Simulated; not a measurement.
Theory: DFT PBE, scalar-relativistic, plane waves, PAW. All cells share a 420 eV cutoff and Γ-centred k meshes spaced at most about 0.3 Å⁻¹ (about 0.25 or finer for metals, 2π included). No spin polarisation.

Energies over the elements count from the elements' standard structures at the same level (O₂ as a molecule), with no fitted energy shifts. The references include grey tin.

These are static total energies at zero pressure. Only the structures computed here compete, so a lower one can exist.

A search for MgSnO4 gave 7 distinct relaxed structures. Coordination counts O atoms around Mg and Sn (those within 1.25 times the shortest such distance or 1.15 times the sum of covalent radii, 1.27 where that leaves under three; the shortest distance is added where it exceeds 1.18 times the sum of covalent radii). Cells relaxed within their symmetry can be saddle points.

**Question.** What is the best candidate for MgSnO4?

**Answer.** The one with Mg and Sn ordered on rutile sites, space group Cmmm (No. 65), reached from: TaVO4 type (Cmmm). It has a = 6.768 Å, b = 6.837 Å, c = 3.215 Å, 12.4 Å³/atom, no gap on the mesh. Mg has 6 O at 2.06–2.09 Å; Sn has 6 O at 2.04–2.10 Å; around O on a site of symmetry m2m lie 1 Mg at 2.06 Å and 2 Sn at 2.10 Å; O on a site of symmetry 2mm is surrounded by 1 Sn at 2.04 Å and 2 Mg at 2.09 Å. Its energy over the elements is −1.25 eV/atom. It lies below the elements, which doesn't yet make it stable against other compounds or structures. An observed structure of this formula, if there is one, may be missing.

```
Mg Sn O
1.0
     3.38391   -3.41827    0.00000
     3.38391    3.41827    0.00000
     0.00000    0.00000    3.21494
Mg Sn O
1 1 4
Direct
  0.50000 0.50000 0.00000
  0.00000 0.00000 0.50000
  0.19848 0.80152 0.00000
  0.80152 0.19848 0.00000
  0.30202 0.30202 0.50000
  0.69798 0.69798 0.50000
```

**Question.** How much higher is the F-43m structure with 17.2 Å³/atom and coordination Mg 4, Sn 12 from 3.1 Å (reached from: random cell)?

**Answer.** 1.69 eV/atom. It has no gap on its mesh.

**Question.** How much higher is the P6/mmm structure with 21.5 Å³/atom and coordination Mg 6, Sn 6 (reached from: random cell)?

**Answer.** 0.85 eV/atom. It has no gap on its mesh.
